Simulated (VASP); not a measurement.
Set up this calculation in VASP 6.6.1, as the native input.

- Task: single point
- Functional: PBE
- Potentials or basis: VASP PAW PBE potentials, release 64 (Ge_d, Se)
- Cutoff: 520 eV
- k mesh: 8 × 8 × 8
- Occupations: fermi-dirac, width 0.02 eV
- Spin: no spin polarisation
- Dipole correction: no
- Further INCAR settings: ALGO = Normal; EDIFF = 1e-06; NBANDS = 17

The structure of GeSe lies in POSCAR:

```
GeSe
1.0
    0.0000000000      3.0894273667      3.0894273667
    3.0894273667      0.0000000000      3.0894273667
    3.0894273667      3.0894273667      0.0000000000
Ge Se
1 1
Direct
    0.0000000000      0.0000000000      0.0000000000
    0.2500000000      0.2500000000      0.2500000000
```

The cell was built by a generator and needn't be a form met in nature.

The cell isn't the ideal one: hydrostatic strain -1.9%.

One way to write it, as run:

INCAR

```
PREC = Accurate
ENCUT = 520
EDIFF = 1E-6
ISMEAR = -1
SIGMA = 0.02
LREAL = False
LASPH = True
NELM = 60
ALGO = Normal
ISIF = 2
LWAVE = False
LCHARG = True
GGA = PE
LELF = True
LVHAR = True
NBANDS = 17
```

KPOINTS

```
Automatic mesh
0
Gamma
  8 8 8
```

Potentials or basis: VASP PAW PBE potentials, release 64 (Ge_d, Se).

Command:

```bash
$ cat potpaw_PBE.64/Ge_d/POTCAR potpaw_PBE.64/Se/POTCAR > POTCAR
$ mpirun -np 1 vasp_std > vasp.out
```

Results of the run:

| Item | Value |
| --- | --- |
| Pressure | 3.3 GPa |
| Band gap on the k mesh | none (metal or under the smearing width) |

Run time: 24 s on 1 thread of Intel(R) Xeon(R) Platinum 8488C (Sapphire Rapids) (shared host), peak memory 0.19 GiB.
